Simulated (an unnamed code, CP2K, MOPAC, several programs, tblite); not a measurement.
Energy against volume for SrBr₂, CdCl2 type (it has left that coordination), at fixed shape and fractional coordinates, computed by several methods (PBE and r2SCAN, where shown, with plane waves in the unnamed code); the cell shown is that of r2SCAN+rVV10. The symmetry is Fm-3m (No. 225, cubic); a = 7.349 Å in the conventional setting, 33.08 Å³ an atom. Sr has 8 Br at 3.18 Å; Br has 4 Sr at 3.18 Å. The cell comes from a prototype generator: it can be a known phase or a hypothetical one. Spin polarisation is off. Energies count from each curve's lowest point; fits are third-order Birch-Murnaghan.

```cif
data_structure
_symmetry_space_group_name_H-M 'P 1'
_symmetry_Int_Tables_number 1
_cell_length_a 5.1960
_cell_length_b 5.1960
_cell_length_c 5.1960
_cell_angle_alpha 60.021
_cell_angle_beta 60.021
_cell_angle_gamma 60.021
_cell_volume 99.24
loop_
_atom_site_label
_atom_site_type_symbol
_atom_site_fract_x
_atom_site_fract_y
_atom_site_fract_z
_atom_site_occupancy
Sr1 Sr 0.00000 0.00000 0.00000 1
Br1 Br 0.25007 0.25007 0.25007 1
Br2 Br 0.74993 0.74993 0.74993 1
```

PBE/SZV (CP2K), on the shape of the cell shown:
```
V (Å³/atom)  E (meV/atom)
     29.111        322.45
     31.096        176.66
     33.081         82.89
     35.065         27.32
     37.050          0.00
```
The lowest point is an end point, so the minimum isn't bracketed.

**Question.** GFN2-xTB (tblite), on the shape of the cell shown, as a cluster of 36 atoms at the zone centre, gives
```
V (Å³/atom)  E (meV/atom)
     29.111         79.04
     31.096         31.63
     33.081          7.41
     35.065          0.00
     37.050          5.06
```
What equilibrium volume and bulk modulus follow?

**Answer.** V₀ = 35.15 Å³ an atom and B₀ = 17 GPa.

PM7 (MOPAC), on the shape of the cell shown, as a cluster of 36 atoms at the zone centre:

| V (Å³/atom) | E (meV/atom) |
| --- | --- |
| 29.111 | 0.00 |
| 31.096 | 101.98 |
| 33.081 | 222.02 |
| 35.065 | 344.52 |
| 37.050 | 442.30 |

The lowest point is an end point, so the minimum isn't bracketed.

PBE/DZVP (CP2K), on the shape of the cell shown:

| V (Å³/atom) | E (meV/atom) |
| --- | --- |
| 29.111 | 118.36 |
| 31.096 | 45.89 |
| 33.081 | 9.75 |
| 35.065 | 0.00 |
| 37.050 | 9.49 |

V₀ = 34.98 Å³ an atom and B₀ = 28 GPa.

light PBE (260 eV, its own mesh), on the shape of the cell shown:
```csv
V (Å³/atom),E (meV/atom)
30.434,64.15
31.757,18.03
33.081,0.00
34.404,2.57
35.727,5.52
37.050,15.45
```
The points scatter about a smooth fit, as a low cutoff and a light mesh can make them, so no fit is quoted.

Wall-clock times: PBE single point in the unnamed code (6 runs, 3 atoms), 0.4 to 0.74 s each on 2 threads. They ran on Arm Neoverse V1. The times give a sense of scale. The hosts were shared, so the times are rough. The unnamed code was a development build.
